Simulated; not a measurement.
Theory: DFT PBE, scalar-relativistic, plane waves, PAW. All cells share a 420 eV cutoff and Γ-centred k meshes spaced at most about 0.3 Å⁻¹ (about 0.25 or finer for metals, 2π included). No spin polarisation.

Temperature and zero-point effects are left out.

Two relaxed structures of Cd2SbO2:

A. Space group P4mm (No. 99), tetragonal, a = 3.170 Å, c = 8.959 Å. Cd on its first site is surrounded by 1 O at 2.21 Å and 4 O at 2.36 Å; Cd on its second site is surrounded by 4 O at 2.35 Å and 1 Sb at 3.09 Å; Sb is surrounded by 1 O at 2.20 Å and 1 Cd at 3.09 Å; O on its first site has 1 Sb at 2.20 Å and 4 Cd at 2.36 Å; around O on its second site lie 1 Cd at 2.21 Å and 4 Cd at 2.35 Å.

B. Space group Pm (No. 6), monoclinic, a = 4.560 Å, b = 4.442 Å, c = 9.106 Å, β = 94.3°. Cd on its first site is surrounded by 5 O at 2.27–2.39 Å; Cd on its second site has 3 O at 2.24–2.28 Å and 2 O at 2.44–2.45 Å; around Cd on its third site lie 4 O at 2.34–2.42 Å and 1 Sb at 2.90 Å; Sb on its first site has 1 Cd at 2.90 Å, 2 Sb at 2.94 Å and 1 O at 2.96 Å; O on its first site has 1 Sb at 2.08 Å and 4 Cd at 2.39–2.45 Å; 5 more sites not described.

Question: Which would you expect to be lower, and how large is the difference?

Answer: B is lower, by 22 meV/atom. A has space group P4mm (No. 99), 18.0 Å³/atom and no gap on its mesh; B has space group Pm (No. 6), 18.4 Å³/atom and no gap. The shortest distance is 2.20 Å (Sb–O) in A and 2.08 Å (Sb–O) in B. B holds Sb–Sb chains (shortest 2.94 Å); in A the shortest Sb–Sb distance is 3.17 Å, near bonding range too. Origin: A, invented; B, invented, then shaken at random and relaxed again.

The k mesh leaves some 4 meV/atom of noise in the energy of each metallic cell. These runs have no spin–orbit coupling, which can matter for Sb. In P4mm an odd number of electrons in the primitive cell allows no gap without spin; a larger cell or a magnetic state could open one. Cells relaxed within their symmetry can be saddle points.
